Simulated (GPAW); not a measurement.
Input of a GPAW 26.7.0 run:

Contents of run.py:

```python
import numpy as np
from ase.io import read
from ase.units import Ha
from gpaw import PW
from gpaw.dft import DFT
from gpaw.hubbard import aoom

atoms = read('POSCAR')
atoms.set_initial_magnetic_moments([3.0, 0.0])

def hold(setup, l, U, n_smm):
    """Build the Hubbard potential of this atom from a typed occupation matrix."""
    free = setup.hubbard_u.calculate

    def calculate(setup, D_sii):
        energy, dH_sii = free(setup, D_sii)
        m = 2 * l + 1
        first = np.cumsum([0] + [2 * x + 1 for x in setup.l_j])
        blocks = [slice(first[j], first[j] + m) for j, x in enumerate(setup.l_j) if x == l]
        for s, n_mm in enumerate(n_smm):
            _, V_ii = aoom(D_sii[s], l, setup.l_j, setup.n_j, setup.N0_q)
            for i1 in blocks:
                for i2 in blocks:
                    V_ii[i1, i2] *= U / Ha / 2 * (np.eye(m) - 2 * np.array(n_mm))
            dH_sii[s] = V_ii
        return energy, dH_sii

    setup.hubbard_u.calculate = calculate
    return free

# occupation matrices [spin][m][m'] in real spherical harmonics, m = -l ... l
start = {
    0: [[[1.0, 0.0, 0.0, 0.0, 0.0],
         [0.0, 1.0, 0.0, 0.0, 0.0],
         [0.0, 0.0, 0.0, 0.0, 0.0],
         [0.0, 0.0, 0.0, 1.0, 0.0],
         [0.0, 0.0, 0.0, 0.0, 0.0]],
        [[0.0, 0.0, 0.0, 0.0, 0.0],
         [0.0, 0.0, 0.0, 0.0, 0.0],
         [0.0, 0.0, 0.0, 0.0, 0.0],
         [0.0, 0.0, 0.0, 0.0, 0.0],
         [0.0, 0.0, 0.0, 0.0, 0.0]]],
}

dft = DFT(atoms,
          mode=PW(600),
          xc='MGGA_X_R2SCAN+MGGA_C_R2SCAN',
          kpts={'size': (7, 7, 7), 'gamma': True},
          occupations={'name': 'methfessel-paxton', 'order': 0, 'width': 0.05},
          setups={0: ':d,3.0'},
          nbands=16,
          convergence={'density': 0.0001, 'energy': 1e-05},
          maxiter=120,
          symmetry={'point_group': False},
          converge=False,
          txt='gpaw.txt')
free = {a: hold(dft.setups[a], l, 3, start[a]) for a, l in {0: 2}.items()}
dft.converge(steps=8)
for a, calculate in free.items():
    dft.setups[a].hubbard_u.calculate = calculate
dft.converge()
print(f'Energy: {dft.calculate_energy():.6f} eV')
print('Forces (eV/A):')
print(dft.calculate_forces().round(4))
print('Stress (eV/A^3):', dft.calculate_stress().round(6))
print('Moments:', dft.magmoms()[1][:, 2].round(3))
dft.write_converged()
dft.write_gpw_file('gs.gpw')
for a, l in {0: 2}.items():
    setup = dft.setups[a]
    for s, D_ii in enumerate(dft.density.D_asii[a]):
        n_mm = aoom(D_ii, l, setup.l_j, setup.n_j, setup.N0_q)[0]
        print(f'atom {a} spin {s} trace {n_mm.trace():.4f} eigenvalues', *np.linalg.eigvalsh(n_mm).round(3))
        np.savetxt(f'occupation-{a}-{s}.dat', n_mm, fmt='%8.4f')
```

The input POSCAR:

```
CrN
1.0
    2.8962474667      0.0000000000      0.0000000000
   -1.4481237334      2.5082238818      0.0000000000
    0.0000000000      0.0000000000      2.8265940400
Cr N
1 1
Direct
    0.0000000000      0.0000000000      0.0000000000
    0.6666666667      0.3333333333      0.5000000000
```

Potentials or basis: GPAW PAW data sets (gpaw-data 1.2.1), pw.

Command:

```bash
$ OMP_NUM_THREADS=1 python run.py
```

Estimate the site moments.

Cr +3.27; N -0.26 μB.

Estimate the pressure.

-13.4 GPa.

Stress tensor (GPa, compression positive):
```
 -6.02   0.00   0.00
  0.00  -6.03   0.00
  0.00   0.00 -28.05
```

Caveat: the cutoff is short for stress and forces, so pressures can be off by a GPa or more; the occupation matrix was held by a function in the script for the first cycles and then freed; the end state hangs on it; the PAW data sets were made with another functional, which shifts forces and pressure a little; a cell with one magnetic atom can't hold antiferromagnetic order, which such compounds often take. The state reached can hang on the start; a lower one may exist.

The GPAW run behind this (2 atoms in its input) took 24 min of wall time on one thread of Intel Xeon at 2.5 GHz (Skylake/Cascade Lake). The host was shared with other jobs, which can slow a run.
